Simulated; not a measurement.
# Notes on NbCu₃Se₄

```yaml
crystal:
  lattice:
    - [5.75899, 0.00000, 0.00000]
    - [0.00000, 5.75899, 0.00000]
    - [0.00000, 0.00000, 5.75899]
  atoms:
    - { symbol: Cu, position: [0.50000, 0.00000, 0.00000] }
    - { symbol: Cu, position: [0.00000, 0.50000, 0.00000] }
    - { symbol: Cu, position: [0.00000, 0.00000, 0.50000] }
    - { symbol: Nb, position: [0.00000, 0.00000, 0.00000] }
    - { symbol: Se, position: [0.24260, 0.24260, 0.24260] }
    - { symbol: Se, position: [0.24260, 0.75740, 0.75740] }
    - { symbol: Se, position: [0.75740, 0.75740, 0.24260] }
    - { symbol: Se, position: [0.75740, 0.24260, 0.75740] }
```

Level: LDA, spin-orbit coupling; 420 eV; 5×5×5 Γ-centred mesh; fermi-dirac occupations (width 0.0368 eV); the program, fixed geometry.

The state carries no moments; the state need not be the lowest.

**Formation energy.** -0.42 eV an atom against the elements' usual phases (free molecules for gases, crystals otherwise, with no correction for O₂ or N₂), so it is bound against them; other compounds may still compete. Relaxing would lower it.
**Electronic structure.** The gap is 1.35 eV, indirect (the least direct gap found is 1.83 eV).
**Band edges.** Within 0.7 eV of the edges, the states project mainly on Se p (48 %) and Cu d (42 %) below the gap and on Nb d (50 %) and Se p (27 %) above it.
**Forces.** The largest is on Se5 (and as large on other atoms): 0.10 eV/Å, components (0.06, 0.06, 0.06). It makes 180° with the line to a nearest neighbour, Nb4 at 2.42 Å, pointing away from it.
**Stress.** The pressure is -4.3 GPa (compression positive), so with the atoms held at these fractions the cell would first shrink.
**Charges.** Bader charges in e: Nb +1.40, Cu +0.26, Se -0.54. In the mean Nb gives up most and Se takes most.

Origin: a known structure type with other elements, at an estimated volume, so it need not be a known compound. Caveats: the mesh misses a band edge that the path finds.

Run time: the run behind this (8 atoms in its input) took 3.3 min (wall time) on 4 threads (processor not recorded). The program was a development build.
